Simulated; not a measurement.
Computed with DFT PBE, scalar-relativistic, plane waves, PAW. Settings: cutoff 420 eV, Γ-centred meshes spaced at most about 0.3 Å⁻¹, and about 0.25 Å⁻¹ or finer for metals (2π included), Gaussian smearing. No spin polarisation.

These are static total energies at zero pressure.

Compare these two cells of Cd4Sb2O, each relaxed at this level.

A.

```xyz
7
Lattice="-3.2095 3.2095 4.1853 3.2095 -3.2095 4.1853 3.2095 3.2095 -4.1853" Properties=species:S:1:pos:R:3 pbc="T T T"
Cd    1.5995   -1.5995    4.1853
Cd    1.5995    1.5995    4.1853
Cd    1.6100    1.6100    0.0000
Cd   -1.5995    1.5995    4.1853
Sb    0.0000    3.2095    2.0926
Sb    3.2095    0.0000    2.0926
O     0.0000    0.0000    0.0000
```

B.

```xyz
7
Lattice="3.3258 0.0000 0.0000 -1.6629 2.8802 0.0000 0.0000 0.0000 16.6246" Properties=species:S:1:pos:R:3 pbc="T T T"
Cd    1.6629    0.9601    1.4743
Cd    1.6629    0.9601   15.1555
Cd    1.6629    0.9601    9.7662
Cd    1.6629    0.9601    6.8609
Sb    0.0000    1.9201    3.9997
Sb    0.0000    0.0000   12.6016
O     0.0000    0.0000    0.0008
```

Problem. Which form is favoured at zero pressure, and by what margin per atom?

Solution. B is lower, by 19 meV/atom. A has space group I4/mmm (No. 139), 24.6 Å³/atom and no gap on its mesh; B has space group P3m1 (No. 156), 22.7 Å³/atom and no gap. Counting Cd or Sb atoms around O (for each partner element, those within 1.25 times its shortest distance or 1.15 times the sum of covalent radii, where it is the nearest in units of that sum or under 1.3), A has O 4 and B has O 6. The denser one is the lower, and pressure would at first widen the difference. Both come from invented guesses. The lowest form computed isn't among them: it has space group I4/mmm (No. 139), 24.5 Å³/atom and lies 50 meV/atom below the best shown.

The k mesh leaves some 4 meV/atom of noise in the energy of each metallic cell. Spin–orbit coupling, which can matter for Sb, is left out. The zero gap of I4/mmm may come from the functional, which often closes small gaps. Cells relaxed within their symmetry can be saddle points. Some candidate types were left out of the draw beforehand, so a known form may be missing.
